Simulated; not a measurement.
Computed with DFT PBE, scalar-relativistic, plane waves, PAW. Settings: cutoff 420 eV, Γ-centred meshes spaced at most about 0.3 Å⁻¹, and about 0.25 Å⁻¹ or finer for metals (2π included), Gaussian smearing. No spin polarisation.

Temperature and zero-point effects are left out.

Task: Order these relaxed structures of Nb₂C₃ by energy, lowest first, with the energy over the lowest of them.
1.

Space group P-4m2 (No. 115). a = 3.095 Å, b = 3.095 Å, c = 5.854 Å, α = 90.00°, β = 90.00°, γ = 90.00°
| atom | site | symmetry | x | y | z |
| --- | --- | --- | --- | --- | --- |
| Nb | 2g | 2mm. | 0.5000 | 0.0000 | 0.2644 |
| C | 1a | -4m2 | 0.0000 | 0.0000 | 0.0000 |
| C | 2g | 2mm. | 0.5000 | 0.0000 | 0.6592 |

2.

Space group C2/m (No. 12). a = 5.584 Å, b = 3.247 Å, c = 6.052 Å, α = 90.00°, β = 108.39°, γ = 90.00°
```csv
atom,site,symmetry,x,y,z
Nb,4i,m,0.9315,0.5000,0.7244
C,2c,2/m,0.0000,0.0000,0.5000
C,4e,-1,0.2500,0.7500,0.0000
```

Result: 2 (0 meV/atom), 1 (262 meV/atom). Counting C atoms around Nb (those within 1.25 times the shortest such distance or 1.15 times the sum of covalent radii): cell 2 has Nb 7; cell 1 has Nb 7. Cell 2 holds C–C chains (shortest 1.62 Å); in cell 1 the shortest C–C distance is 2.52 Å. Origin: cell 1, invented; cell 2, invented, then shaken at random and relaxed again. Even the lowest of the cells shown lies +0.30 eV/atom against the elements.

Cells relaxed within their symmetry can be saddle points. Some structure types and database cells were kept out of the candidates from the start, so a known form may be missing.
